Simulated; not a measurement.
## Co, simple cubic: geometry optimisation

Theory: DFT, LDA (PW92), plane waves (420 eV) with PAW, scalar-relativistic. The PAW files were generated under PBE, with cores re-solved for the functional.

k-point mesh 14×14×14, Fermi-Dirac smearing 0.05 eV, starting moments 1.70 μB. Cell and atoms relax.

Starting structure:

```yaml
crystal:
  lattice:
    - [2.28685, 0.00000, 0.00000]
    - [0.00000, 2.28685, 0.00000]
    - [0.00000, 0.00000, 2.28685]
  atoms:
    - { symbol: Co, position: [0.00000, 0.00000, 0.00000] }
```

What cell does the relaxation end in?

Pm-3m (spin ignored) with a = 2.255 Å; 11.47 Å³ per atom against 11.96 at the start (-4.1 %).

How much energy does the relaxation gain?

11.6 meV per atom.

Which magnetic state does it end in?

ferromagnetic, net 1.53 μB per atom; moments 1.52 μB.

Timing: the run behind this took 8.7 s of wall time on 2 threads of Arm Neoverse V2. The host was shared, so the time is rough. The program was a development build.
